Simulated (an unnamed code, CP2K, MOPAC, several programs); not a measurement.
# What each method gives for Sr3SnO (antiperovskite)

Antiperovskite Sr3SnO, relaxed with r2SCAN in the unnamed code, was computed with several methods. Space group Pm-3m (No. 221), cubic; conventional cell a = 5.147 Å, 27.27 Å³ an atom. Sn is surrounded by 12 Sr at 3.64 Å; O is surrounded by 6 Sr at 2.57 Å; Sr is surrounded by 2 O at 2.57 Å and 4 Sn at 3.64 Å. No spin polarisation. The prototype was imposed, so other structures may be more stable.

```
Sn O Sr
1.0
     5.14702    0.00000    0.00000
     0.00000    5.14702    0.00000
     0.00000    0.00000    5.14702
Sn O Sr
1 1 3
Direct
  0.00000 0.00000 0.00000
  0.50000 0.50000 0.50000
  0.50000 0.50000 0.00000
  0.50000 0.00000 0.50000
  0.00000 0.50000 0.50000
```

Gaps and times are for a single point on this cell; volume and bulk modulus come from each method's own relaxation or energy curve at fixed shape. Times are rough, from shared hosts (Arm Neoverse V1), and each method has its own mesh and cell size. PM6 (MOPAC) and PM7 (MOPAC): levels, charges or heat of formation failed a check of plausibility, so no values are given. PM6 (MOPAC), PM7 (MOPAC) treat a cluster of cells at its zone centre, which samples few k points: where these miss a band edge, the gap comes out too large for that reason alone. Gaps from k meshes are read at a limited set of points (mesh, symmetry points, PBE's band edges), so each method's own least gap may be somewhat smaller. xTB and the PM methods were fitted mostly to molecules, and can miss a solid's gap by electronvolts. Minimal bases can be far off for gaps. d marks a direct gap, i an indirect one (no mark: not told apart), a dash a value that wasn't computed or didn't pass its checks.

| method | kind | gap (eV) | own volume (Å³/atom) | bulk modulus (GPa) | atoms computed | processor time |
| --- | --- | --- | --- | --- | --- | --- |
| light PBE (260 eV and a coarse mesh) | light plane-wave | overlap 0.10 | – | – | 5 | 1.5 s |
| PM6 (MOPAC) | semi-empirical | – | – | – | 40 | – |
| PM7 (MOPAC) | semi-empirical | – | – | – | 40 | – |
| PBE | semilocal | overlap 0.14 | 27.68 | 44 | 5 | 7 s |
| PBE/SZV (CP2K) | small basis | overlap 0.12 | – | – | 5 | – |
| r2SCAN | semilocal | 0.05 d | 27.27 | 48 | 5 | 19 s |
| PBE/DZVP (CP2K) | small basis | overlap 0.22 | 28.05 | 44 | 5 | – |

Volumes against r2SCAN's: PBE +1.5 %, PBE/DZVP (CP2K) +2.9 %.

Runs without a result: GFN1-xTB (tblite) (single point), GFN2-xTB (tblite) (single point).

With PBE the bands overlap or touch, or nearly. Semilocal functionals can close a real gap, so this doesn't show a metal; small gaps of other methods may in turn close between the points read or with spin-orbit coupling, and the solid may be a semimetal.

Spin-orbit coupling is left out, which matters wherever the heavy atoms make up the band edges.
